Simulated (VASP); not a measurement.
Runs of VASP 6.6.1 on MnO. It takes space group F-43m (No. 216, cubic). Conventional cell: a = 4.873 Å, b = 4.873 Å, c = 4.873 Å, α = 90.00°, β = 90.00°, γ = 90.00°. Mn (site symmetry -43m) has 4 O at 2.11 Å as nearest neighbours. O (site symmetry -43m) is surrounded by 4 Mn at 2.11 Å. Measurements of this composition are mostly on another form, of space group No. 225.

```tsv
level	spin	U	fixed moment (μB)	gap on the mesh (eV)	pressure (GPa)	moment (μB)
PBEsol+U	collinear, ferromagnetic start	Mn d U = 5 eV	1	-	-24.8	1.00
PBEsol+U	off	Mn d U = 5 eV	-	none	-31.1	-
PBEsol+U	collinear, random start	Mn d U = 6 eV	-	none	-3.7	5.00
PBEsol+U	collinear, ferromagnetic start	Mn d U = 5 eV	-	none	-4.4	5.00
PBEsol+U	collinear, ferromagnetic start	Mn d U = 6 eV	-	none	-3.7	5.00
PBEsol+U	collinear, ferromagnetic start	Mn d U = 6 eV	4	-	(a)	4.00
PBE+U	collinear, ferromagnetic start	Mn d U = 7 eV	-	none	1.2	5.00
PBEsol+U	collinear, random start	Mn d U = 5 eV	-	none	-4.4	5.00
```

Alike in all rows: task single point; potentials or basis VASP PAW PBE potentials, release 64 (Mn_pv, O); cell as given; k mesh 7 × 7 × 7; cutoff (eV) 520; smearing gaussian 0.05 eV.

Question: Estimate the missing entries.

Answer: (a) -10.0.

Caveats: the PAW data sets were made with another functional, which shifts forces and pressure a little (some runs); a cell with one magnetic atom can't hold antiferromagnetic order, which such compounds often take (some runs); the total moment is fixed, so each spin has its own Fermi level (some runs); the moment is held away from its start (some runs); the pressure on the cell as given is tens of GPa (some runs); an odd number of electrons without spin polarisation forces a metal (some runs); a magnetic or distorted state may lie lower (some runs).

A gap of «none» marks a metal or a gap under the smearing width.

Wall time of the runs with 2 atoms in the input: PBE+U single point, 42 s; PBEsol+U single point (7 runs), 22 to 60 s each. They ran on one MPI rank of AMD EPYC 7R43 (Zen 3). Launch command: `mpirun -np 1 vasp_std > vasp.out`. This isn't a like-for-like benchmark. The hosts were shared, so the times are rough.
